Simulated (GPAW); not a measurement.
CuO:

```xyz
2
Lattice="2.8363 0.0000 0.0000 -1.4182 2.4563 0.0000 0.0000 0.0000 2.7681" Properties=species:S:1:pos:R:3 pbc="T T T"
Cu    0.0000    0.0000    0.0000
O     1.4182    0.8188    1.3841
```

Measurements of this composition are mostly on another form, of space group No. 15.

```yaml
Program: GPAW 26.7.0
Task: relaxation of cell and atoms
Functional: LDA
Potentials_or_basis: the program's PAW data sets (release 1.2.1) made for this functional
Cutoff: 800 eV
Basis: pw
k_mesh: 8 × 8 × 7
Occupations: fermi-dirac, width 0.05 eV
Spin: no spin polarisation
```

At the start: pressure -15.4 GPa; volume 9.64 Å³/atom.

Problem. Where does the relaxation end?

Solution. Over 7 steps the energy falls by 44.2 meV/atom and the volume is 8.93 Å³/atom (-7.4 %); space group P-6m2 (No. 187, to 0.05 Å).

Step by step:
```
step  energy change (eV)  largest force (eV/Å)  pressure (GPa)  volume (Å³)
   1              0.0000                0.0000          -15.41        19.29
   2             -0.0360                0.0000          -12.18        18.91
   3             -0.0837                0.0000            2.68        17.60
   4             -0.0858                0.0000            0.47        17.77
   5             -0.0864                0.0000            0.24        17.79
   6             -0.0884                0.0000           -0.25        17.87
   7             -0.0884                0.0000           -0.06        17.86
```

Final structure:
```
Cu O
1.0
     2.80158    0.00000    0.00000
    -1.40079    2.42624    0.00000
     0.00000    0.00000    2.62711
Cu O
1 1
Cartesian
  0.0000 0.0000 0.0000
  1.4008 0.8087 1.3136
```

Caveat: with this Cu data set, volumes or pressures lay over 1.5 % or 2 GPa off other programs in two to four cells of ten; the real-space grid changes only in steps as the cell moves; an odd number of electrons without spin polarisation forces a metal; a magnetic or distorted state may lie lower; the run has no spin polarisation.

Timing: the LDA cell relaxation behind this (2 atoms in its input) took 95 s (wall time) on one thread of Arm Neoverse V1. The host was shared with other jobs.
